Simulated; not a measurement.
**96-atom supercell of fluorite CaF2**

Wanted: energy, pressure and frontier levels of the defect-free cell (PBEsol, HSE06 and r²SCAN).

Program: an electronic-structure code, PAW, plane waves. These are calculated values, not measurements.

**1. The system as built**

96 atoms (64 F, 32 Ca); a = 10.843 Å, b = 10.843 Å, c = 10.843 Å, α = 90.00°, β = 90.00°, γ = 90.00°.

Plan of the steps: (2) PBEsol single point at the single k point (¼, ¼, ¼), on 1 × NVIDIA GB300 with 8 threads of Arm Neoverse-V2; (3) HSE06 single point at the single k point (¼, ¼, ¼), on 1 × NVIDIA GB300 with 8 threads of Arm Neoverse-V2; (4) r²SCAN single point at the single k point (¼, ¼, ¼), on 1 × NVIDIA GB300 with 8 threads of Arm Neoverse-V2.

**2. Single point with PBEsol**

in.yaml

```yaml
crystal:
  lattice:
    - [10.842676, 0.000000, 0.000000]
    - [0.000000, 10.842676, 0.000000]
    - [0.000000, 0.000000, 10.842676]
  atoms:
    - { symbol: F, position: [0.375000, 0.125000, 0.125000] }
    - { symbol: F, position: [0.375000, 0.125000, 0.625000] }
    - { symbol: F, position: [0.375000, 0.625000, 0.125000] }
    - { symbol: F, position: [0.375000, 0.625000, 0.625000] }
    - { symbol: F, position: [0.875000, 0.125000, 0.125000] }
    - { symbol: F, position: [0.875000, 0.125000, 0.625000] }
    - { symbol: F, position: [0.875000, 0.625000, 0.125000] }
    - { symbol: F, position: [0.875000, 0.625000, 0.625000] }
    - { symbol: F, position: [0.125000, 0.375000, 0.125000] }
    - { symbol: F, position: [0.125000, 0.375000, 0.625000] }
    - { symbol: F, position: [0.125000, 0.875000, 0.125000] }
    - { symbol: F, position: [0.125000, 0.875000, 0.625000] }
    - { symbol: F, position: [0.625000, 0.375000, 0.125000] }
    - { symbol: F, position: [0.625000, 0.375000, 0.625000] }
    - { symbol: F, position: [0.625000, 0.875000, 0.125000] }
    - { symbol: F, position: [0.625000, 0.875000, 0.625000] }
    - { symbol: F, position: [0.125000, 0.125000, 0.375000] }
    - { symbol: F, position: [0.125000, 0.125000, 0.875000] }
    - { symbol: F, position: [0.125000, 0.625000, 0.375000] }
    - { symbol: F, position: [0.125000, 0.625000, 0.875000] }
    - { symbol: F, position: [0.625000, 0.125000, 0.375000] }
    - { symbol: F, position: [0.625000, 0.125000, 0.875000] }
    - { symbol: F, position: [0.625000, 0.625000, 0.375000] }
    - { symbol: F, position: [0.625000, 0.625000, 0.875000] }
    - { symbol: F, position: [0.125000, 0.125000, 0.125000] }
    - { symbol: F, position: [0.125000, 0.125000, 0.625000] }
    - { symbol: F, position: [0.125000, 0.625000, 0.125000] }
    - { symbol: F, position: [0.125000, 0.625000, 0.625000] }
    - { symbol: F, position: [0.625000, 0.125000, 0.125000] }
    - { symbol: F, position: [0.625000, 0.125000, 0.625000] }
    - { symbol: F, position: [0.625000, 0.625000, 0.125000] }
    - { symbol: F, position: [0.625000, 0.625000, 0.625000] }
    - { symbol: F, position: [0.375000, 0.375000, 0.375000] }
    - { symbol: F, position: [0.375000, 0.375000, 0.875000] }
    - { symbol: F, position: [0.375000, 0.875000, 0.375000] }
    - { symbol: F, position: [0.375000, 0.875000, 0.875000] }
    - { symbol: F, position: [0.875000, 0.375000, 0.375000] }
    - { symbol: F, position: [0.875000, 0.375000, 0.875000] }
    - { symbol: F, position: [0.875000, 0.875000, 0.375000] }
    - { symbol: F, position: [0.875000, 0.875000, 0.875000] }
    - { symbol: F, position: [0.375000, 0.375000, 0.125000] }
    - { symbol: F, position: [0.375000, 0.375000, 0.625000] }
    - { symbol: F, position: [0.375000, 0.875000, 0.125000] }
    - { symbol: F, position: [0.375000, 0.875000, 0.625000] }
    - { symbol: F, position: [0.875000, 0.375000, 0.125000] }
    - { symbol: F, position: [0.875000, 0.375000, 0.625000] }
    - { symbol: F, position: [0.875000, 0.875000, 0.125000] }
    - { symbol: F, position: [0.875000, 0.875000, 0.625000] }
    - { symbol: F, position: [0.375000, 0.125000, 0.375000] }
    - { symbol: F, position: [0.375000, 0.125000, 0.875000] }
    - { symbol: F, position: [0.375000, 0.625000, 0.375000] }
    - { symbol: F, position: [0.375000, 0.625000, 0.875000] }
    - { symbol: F, position: [0.875000, 0.125000, 0.375000] }
    - { symbol: F, position: [0.875000, 0.125000, 0.875000] }
    - { symbol: F, position: [0.875000, 0.625000, 0.375000] }
    - { symbol: F, position: [0.875000, 0.625000, 0.875000] }
    - { symbol: F, position: [0.125000, 0.375000, 0.375000] }
    - { symbol: F, position: [0.125000, 0.375000, 0.875000] }
    - { symbol: F, position: [0.125000, 0.875000, 0.375000] }
    - { symbol: F, position: [0.125000, 0.875000, 0.875000] }
    - { symbol: F, position: [0.625000, 0.375000, 0.375000] }
    - { symbol: F, position: [0.625000, 0.375000, 0.875000] }
    - { symbol: F, position: [0.625000, 0.875000, 0.375000] }
    - { symbol: F, position: [0.625000, 0.875000, 0.875000] }
    - { symbol: Ca, position: [0.000000, 0.000000, 0.000000] }
    - { symbol: Ca, position: [0.000000, 0.000000, 0.500000] }
    - { symbol: Ca, position: [0.000000, 0.500000, 0.000000] }
    - { symbol: Ca, position: [0.000000, 0.500000, 0.500000] }
    - { symbol: Ca, position: [0.500000, 0.000000, 0.000000] }
    - { symbol: Ca, position: [0.500000, 0.000000, 0.500000] }
    - { symbol: Ca, position: [0.500000, 0.500000, 0.000000] }
    - { symbol: Ca, position: [0.500000, 0.500000, 0.500000] }
    - { symbol: Ca, position: [0.250000, 0.250000, 0.000000] }
    - { symbol: Ca, position: [0.250000, 0.250000, 0.500000] }
    - { symbol: Ca, position: [0.250000, 0.750000, 0.000000] }
    - { symbol: Ca, position: [0.250000, 0.750000, 0.500000] }
    - { symbol: Ca, position: [0.750000, 0.250000, 0.000000] }
    - { symbol: Ca, position: [0.750000, 0.250000, 0.500000] }
    - { symbol: Ca, position: [0.750000, 0.750000, 0.000000] }
    - { symbol: Ca, position: [0.750000, 0.750000, 0.500000] }
    - { symbol: Ca, position: [0.250000, 0.000000, 0.250000] }
    - { symbol: Ca, position: [0.250000, 0.000000, 0.750000] }
    - { symbol: Ca, position: [0.250000, 0.500000, 0.250000] }
    - { symbol: Ca, position: [0.250000, 0.500000, 0.750000] }
    - { symbol: Ca, position: [0.750000, 0.000000, 0.250000] }
    - { symbol: Ca, position: [0.750000, 0.000000, 0.750000] }
    - { symbol: Ca, position: [0.750000, 0.500000, 0.250000] }
    - { symbol: Ca, position: [0.750000, 0.500000, 0.750000] }
    - { symbol: Ca, position: [0.000000, 0.250000, 0.250000] }
    - { symbol: Ca, position: [0.000000, 0.250000, 0.750000] }
    - { symbol: Ca, position: [0.000000, 0.750000, 0.250000] }
    - { symbol: Ca, position: [0.000000, 0.750000, 0.750000] }
    - { symbol: Ca, position: [0.500000, 0.250000, 0.250000] }
    - { symbol: Ca, position: [0.500000, 0.250000, 0.750000] }
    - { symbol: Ca, position: [0.500000, 0.750000, 0.250000] }
    - { symbol: Ca, position: [0.500000, 0.750000, 0.750000] }
  symmetry: { detect: false }
kpoints:
  mp_grid: { grid: [1, 1, 1], shift: [0.25, 0.25, 0.25] }
hamiltonian:
  xc: pbesol
scf:
  occupations: { method: fermi_dirac, width: 0.01 }
output:
  forces: true
  eigenvalues: true
  stress: true
  populations: true
  eigenstates: { kpoints: [[0.25, 0.25, 0.25]], e_range: [-6.0, 6.0], localisation: true }
```

**3. HSE06 single point**

in.yaml, as its differences from that of step 2:

```diff
@@ -106,3 +106,3 @@
 hamiltonian:
-  xc: pbesol
+  xc: hse06
 scf:
@@ -112,3 +112,2 @@
   eigenvalues: true
-  stress: true
   populations: true
```

**4. r²SCAN single point**

in.yaml, as its differences from that of step 3:

```diff
@@ -106,3 +106,3 @@
 hamiltonian:
-  xc: hse06
+  xc: r2scan
 scf:
```

**Question.** What will these runs give? Wanted: for each run, top filled to lowest empty; energy; pressure.

The runs gave:

```
 level        time  top filled to lowest empty (eV)  energy (eV/atom)  pressure (GPa)
PBEsol  14 s (GPU)                             7.77        -1133.6292           -0.04
 HSE06  63 s (GPU)                            10.05        -1146.7878               -
r²SCAN  17 s (GPU)                             8.61        -1149.3728               -
```

**What this shows.** At the same k points, PBEsol gives a spacing 2.27 eV smaller and r²SCAN gives a spacing 1.44 eV smaller than the 10.05 eV of HSE06. Exact exchange costs time: HSE06 ran about 4.5 times as long as PBEsol on the same kind of device. With one k point the spacing samples only the states that fold onto it, so it can exceed the gap over the zone.
